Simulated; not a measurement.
All numbers below come from an electronic-structure code, DFT PBE, scalar-relativistic, plane waves, PAW, and for the lanthanide a 4f-in-core norm-conserving potential. All cells share a 690 eV cutoff and Γ-centred k meshes spaced at most about 0.3 Å⁻¹ (about 0.25 or finer for metals, 2π included). No spin polarisation.

All energies are static (0 K, no zero-point motion).

Question: Order these relaxed structures of TbGa2O3 by energy, lowest first, with the energy over the lowest of them.
A.

```
Tb Ga O
1.0
     3.98070    0.00000    0.00000
    -1.99035    3.44738    0.00000
     0.00000    0.00000    6.43929
Tb Ga O
1 2 3
Direct
  0.00000 0.00000 0.00000
  0.66667 0.33333 0.41624
  0.33333 0.66667 0.58376
  0.66667 0.33333 0.12354
  0.33333 0.66667 0.87646
  0.00000 0.00000 0.50000
```

B.

```
Tb Ga O
1.0
     5.58137   -2.31677    0.00000
     5.58137    2.31677    0.00000
    -0.04330    0.00000    3.54647
Tb Ga O
1 2 3
Direct
  0.00000 0.00000 0.00000
  0.65676 0.65676 0.50505
  0.34324 0.34324 0.49495
  0.86499 0.86499 0.49523
  0.50000 0.50000 0.00000
  0.13500 0.13500 0.50477
```

C.

```
Tb Ga O
1.0
     3.02012    1.74367    2.89766
    -3.02012    1.74367    2.89766
     0.00000   -3.48734    2.89766
Tb Ga O
1 2 3
Direct
  0.00000 0.00000 0.00000
  0.66991 0.66991 0.66991
  0.33009 0.33009 0.33009
  0.00000 0.50000 0.00000
  0.50000 0.00000 0.00000
  0.00000 0.00000 0.50000
```

Answer: C (0 meV/atom), B (39 meV/atom), A (55 meV/atom). Forms: C R-3m; B C2/m; A P-3m1. Counting O atoms around Ga and Tb (those within 1.25 times the shortest such distance or 1.15 times the sum of covalent radii, 1.27 where that leaves under three; a plus sign parts nearer from farther groups; the shortest distance is added where it exceeds 1.18 times the sum of covalent radii): C has Tb 6, Ga 3 from 2.2 Å; B has Tb 6, Ga 5 from 2.3 Å; A has Tb 6, Ga 1+3. All come from invented guesses. The lowest form computed isn't among them: it has space group P4/mmm (No. 123), 14.3 Å³/atom and lies 49 meV/atom below the best shown.

The k mesh leaves some 4 meV/atom of noise in the energy of each metallic cell. In R-3m, C2/m, P-3m1 an odd number of valence electrons (the lanthanide is held trivalent, its 4f shell in the core) allows no gap without spin; another valence of the lanthanide, a larger cell or a magnetic state could open one. Cells relaxed within their symmetry can be saddle points. Some structure types and database cells were kept out of the candidates from the start, so a known form may be missing.

The lanthanide is trivalent by construction, without f bands, f moments or other valences.
